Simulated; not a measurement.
NaBe₂: competing structures

Level of theory: DFT PBE, scalar-relativistic, plane waves, PAW. Settings: cutoff 420 eV, Γ-centred meshes spaced at most about 0.3 Å⁻¹, and about 0.25 Å⁻¹ or finer for metals (2π included), Gaussian smearing. No spin polarisation.

The zero of energy is the elements' standard structures at the same level; no fitted shifts are applied.

These are static total energies at zero pressure. Only the structures computed here compete, so a lower one can exist.

Invented guesses were relaxed alike, and ends that match in structure were merged. ΔE counts from the first row. Coordination counts all near atoms (those within 1.25 times the shortest distance at each site; a plus sign parts nearer from farther groups). The ends were matched against large subsets of the Crystallography Open Database and the Materials Project, so a missing match doesn't prove that a structure is unreported.

| # | reached from | type and space group | atoms | Å³/atom | coordination | ΔE (meV/atom) | gap on mesh (eV) | in databases |
| --- | --- | --- | --- | --- | --- | --- | --- | --- |
| 1 | a relaxed cell, shaken at random and relaxed again | Cmcm (No. 63) | 6 | 14.4 | Na 12, Be 6+1 | 0 | 0.00 | no match |
| 2 | cubic Laves (C15) type (Fd-3m) | cubic Laves (C15), Fd-3m (No. 227) | 6 | 13.6 | Na 16, Be 6+6 | 296 | 0.00 | no match |
| 3 | TiBr2 type (P-3m1) | P-3m1 (No. 164) | 3 | 12.8 | Na 6+6, Be 3+6 | 390 | 0.00 | no match |
| 4 | HfB2 type (P6/mmm) | AlB2, P6/mmm (No. 191) | 3 | 17.3 | Na 12, Be 3 | 562 | 0.00 | no match |
| 5 | random cell with space group P4/nmm | P4/mmm (No. 123) | 3 | 20.3 | Na 8, Be 2 | 751 | 0.00 | no match |
| 6 | rutile type (P4_2/mnm) | P4_2/mnm (No. 136) | 6 | 21.9 | Na 6, Be 1 | 1278 | 0.00 | no match |
| 7 | beta-cristobalite type (Fd-3m) | beta-cristobalite, Fd-3m (No. 227) | 6 | 102.7 | Na 4, Be 2 | 2023 | 0.00 | no match |

The lowest: Space group Cmcm (No. 63), orthorhombic, a = 10.278 Å, b = 4.424 Å, c = 3.804 Å. Na has 2 Be at 2.71 Å, 4 Na at 2.89–2.94 Å, 2 Be at 2.99 Å and 4 Be at 3.18 Å; Be has 6 Be at 2.20–2.22 Å, 1 Na at 2.71 Å, 1 Na at 2.99 Å and 2 Na at 3.18 Å. Its energy over the elements is +0.28 eV/atom. It can't be a ground state, since the elements alone are lower. An observed structure of this formula, if there is one, may be missing.

```
Na Be
1.0
     5.13924   -2.21175    0.00000
     5.13924    2.21175    0.00000
     0.00000    0.00000    3.80357
Na Be
2 4
Direct
  0.74601 0.25399 0.25000
  0.25399 0.74601 0.75000
  0.88357 0.63382 0.25000
  0.11643 0.36618 0.75000
  0.63382 0.88357 0.75000
  0.36618 0.11643 0.25000
```

The second: Space group Fd-3m (No. 227), cubic, a = 6.883 Å. Around Na lie 12 Be at 2.85 Å and 4 Na at 2.98 Å; Be has 6 Be at 2.43 Å and 6 Na at 2.85 Å. Counting all near atoms, the first has Na 12, Be 6+1 and the second has Na 16, Be 6+6. Cells relaxed within their symmetry can be saddle points.

```
CELL_PARAMETERS angstrom
0.00000 3.44131 3.44131
3.44131 0.00000 3.44131
3.44131 3.44131 0.00000
ATOMIC_POSITIONS crystal
Na 0.00000 0.00000 0.00000
Na 0.25000 0.25000 0.25000
Be 0.62500 0.62500 0.62500
Be 0.12500 0.62500 0.62500
Be 0.62500 0.62500 0.12500
Be 0.62500 0.12500 0.62500
```

Some structure types and database cells were kept out of the candidates from the start, so a known form may be missing.
